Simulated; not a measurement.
Computed with DFT PBE, scalar-relativistic, plane waves, PAW. Settings: cutoff 420 eV, Γ-centred meshes spaced at most about 0.3 Å⁻¹ (2π included), Gaussian smearing. No spin polarisation.

Temperature and zero-point effects are left out.

Compare these two cells of BeZn2O3, each relaxed at this level.

A.

```cif
data_structure
_symmetry_space_group_name_H-M 'Cmc2_1'
_symmetry_Int_Tables_number 36
_cell_length_a 2.9562
_cell_length_b 5.8545
_cell_length_c 15.3434
_cell_angle_alpha 90.000
_cell_angle_beta 90.000
_cell_angle_gamma 90.000
_cell_volume 265.56
loop_
_atom_site_label
_atom_site_type_symbol
_atom_site_symmetry_multiplicity
_atom_site_Wyckoff_symbol
_atom_site_fract_x
_atom_site_fract_y
_atom_site_fract_z
_atom_site_occupancy
Be1 Be 4 a 0.50000 0.24857 0.00831 1
Zn1 Zn 4 a 0.50000 0.25656 0.33943 1
Zn2 Zn 4 a 0.50000 0.06684 0.66171 1
O1 O 4 a 0.50000 0.24791 0.11194 1
O2 O 4 a 0.50000 0.24864 0.46707 1
O3 O 4 a 0.50000 0.05766 0.78907 1
```

B.

```cif
data_structure
_symmetry_space_group_name_H-M 'Cmc2_1'
_symmetry_Int_Tables_number 36
_cell_length_a 9.2863
_cell_length_b 5.3535
_cell_length_c 4.9238
_cell_angle_alpha 90.000
_cell_angle_beta 90.000
_cell_angle_gamma 90.000
_cell_volume 244.78
loop_
_atom_site_label
_atom_site_type_symbol
_atom_site_symmetry_multiplicity
_atom_site_Wyckoff_symbol
_atom_site_fract_x
_atom_site_fract_y
_atom_site_fract_z
_atom_site_occupancy
Be1 Be 4 a 0.00000 0.15543 0.99832 1
Zn1 Zn 8 b 0.65972 0.17551 0.00017 1
O1 O 8 b 0.64640 0.81276 0.09267 1
O2 O 4 a 0.00000 0.87904 0.15679 1
```

Problem. Which would you expect to be lower, and how large is the difference?

Solution. B is lower, by 95 meV/atom. A has space group Cmc2_1 (No. 36), 11.1 Å³/atom and a gap of 1.39 eV on its mesh; B has Be and Zn ordered on wurtzite sites, space group Cmc2_1 (No. 36), 10.2 Å³/atom and a gap of 2.07 eV. Counting O atoms around Be and Zn (those within 1.25 times the shortest such distance or 1.15 times the sum of covalent radii, 1.27 where that leaves under three), A has Be 3, Zn 4 and B has Be 4, Zn 4. The denser one is the lower, and pressure would at first widen the difference. In A, around Be lie 3 O at 1.59–1.61 Å; Zn on its first site has 4 O at 1.96–2.00 Å; O on its first site is surrounded by 1 Be at 1.59 Å and 3 Zn at 1.99 Å; 3 more sites not described. In B, Be is surrounded by 4 O at 1.67–1.69 Å; Zn has 4 O at 2.00–2.01 Å; around O on a site of symmetry 1 lie 1 Be at 1.67 Å and 3 Zn at 2.00–2.01 Å; 1 more site not described. Origin: A, invented, then shaken at random and relaxed again; B, invented.

Kohn–Sham gaps at this level usually fall short of measured ones. Cells relaxed within their symmetry can be saddle points.
